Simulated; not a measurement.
Level of theory: DFT PBE, scalar-relativistic, plane waves, PAW. Settings: cutoff 420 eV, Γ-centred meshes spaced at most about 0.3 Å⁻¹, and about 0.25 Å⁻¹ or finer for metals (2π included), Gaussian smearing. Spin is collinear in cells that carry moments; the others ran without spin or lost their moments.

Temperature and zero-point effects are left out.

Compare these two cells of ZrIn2Se3, each relaxed at this level.

A. (no moments)

```cif
data_structure
_symmetry_space_group_name_H-M 'P-4m2'
_symmetry_Int_Tables_number 115
_cell_length_a 3.9171
_cell_length_b 3.9171
_cell_length_c 9.2099
_cell_angle_alpha 90.000
_cell_angle_beta 90.000
_cell_angle_gamma 90.000
_cell_volume 141.31
loop_
_atom_site_label
_atom_site_type_symbol
_atom_site_symmetry_multiplicity
_atom_site_Wyckoff_symbol
_atom_site_fract_x
_atom_site_fract_y
_atom_site_fract_z
_atom_site_occupancy
Zr1 Zr 1 b 0.50000 0.50000 0.00000 1
In1 In 2 g 0.50000 0.00000 0.69886 1
Se1 Se 2 g 0.50000 0.00000 0.36557 1
Se2 Se 1 a 0.00000 0.00000 0.00000 1
```

B. (parallel moments up to 1.5 μB)

```cif
data_structure
_symmetry_space_group_name_H-M 'P6/mmm'
_symmetry_Int_Tables_number 191
_cell_length_a 7.2627
_cell_length_b 7.2627
_cell_length_c 3.6704
_cell_angle_alpha 90.000
_cell_angle_beta 90.000
_cell_angle_gamma 120.000
_cell_volume 167.66
loop_
_atom_site_label
_atom_site_type_symbol
_atom_site_symmetry_multiplicity
_atom_site_Wyckoff_symbol
_atom_site_fract_x
_atom_site_fract_y
_atom_site_fract_z
_atom_site_occupancy
Zr1 Zr 1 a 0.00000 0.00000 0.00000 1
In1 In 2 c 0.66667 0.33333 0.00000 1
Se1 Se 3 g 0.50000 0.50000 0.50000 1
```

**Question.** Which is lower in energy, and by how much?

**Answer.** A is lower, by 0.71 eV/atom. A has space group P-4m2 (No. 115), 23.6 Å³/atom and no gap on its mesh; B has space group P6/mmm (No. 191), 27.9 Å³/atom and no gap. Counting Se atoms around In and Zr (those within 1.25 times the shortest such distance or 1.15 times the sum of covalent radii, 1.27 where that leaves under three; a plus sign parts nearer from farther groups; the shortest distance is added where it exceeds 1.18 times the sum of covalent radii), A has Zr 4, In 5+2 and B has Zr 12 from 4.1 Å, In 6. Their magnetic states differ too. The denser one is the lower, and pressure would at first widen the difference. Both come from invented guesses. The lowest form computed isn't among them: it has Zr and In ordered on caesium chloride sites, space group P4/mmm (No. 123), 23.1 Å³/atom and lies 205 meV/atom below the best shown.

Another magnetic order may lie lower. Cells relaxed within their symmetry can be saddle points. Some candidate types were left out of the draw beforehand, so a known form may be missing.
